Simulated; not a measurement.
Runs of the program on TiAs. It takes space group F-43m (No. 216, cubic). The conventional cell has a = 5.763 Å, b = 5.763 Å, c = 5.763 Å, α = 90.00°, β = 90.00°, γ = 90.00°. Ti (site symmetry -43m) is surrounded by 4 As at 2.50 Å. Around As (site symmetry -43m) lie 4 Ti at 2.50 Å. The cell was built by a generator and needn't be a form met in nature.

```tsv
U	gap on the mesh (eV)	pressure (GPa)	relaxed volume (Å³/atom)
Ti d U = 2 eV	none	0.0	24.08
Ti d U = 6 eV	none	0.0	25.20
Ti d U = 3 eV	none	0.0	(a)
Ti d U = 5 eV	none	0.0	24.96
Ti d U = 4 eV	none	0.0	(b)
```

Alike in all rows: task relaxation of cell and atoms; level r2SCAN+U; potentials or basis built-in PAW; no spin polarisation; cell relaxed; k mesh 8 × 8 × 8; cutoff (eV) 500; smearing fermi-dirac 0.05 eV.

Task: Fill in the values left out.

Result: (a) 24.36; (b) 24.67.

Caveats: the plane-wave basis is chosen anew once the cell has moved, so the energies of steps on either side of that aren't comparable; U without spin polarisation on a metal has little footing; the PAW data sets come from PBE, with cores solved anew for the run's functional, which leaves a small shift of forces and pressure; the U is typed as a test and isn't derived for this compound.

A k mesh can miss the band edges, and the runs leave out spin-orbit coupling on As.

A gap of «none» marks a metal or a gap under the smearing width.

Timing: 5 timed runs behind this (r2SCAN+U cell relaxation; inputs of 2 atoms) took 14 to 19 s of wall time each (median 15 s), on 2 threads of Intel Xeon Platinum 8375C (Ice Lake). Launch command: `dft run input.yaml --threads 2 --pin off --max-ram 5632MiB --backend cpu --events-out ev --progress --plain --runs-dir out`. The hosts were shared, and the program was a development build.
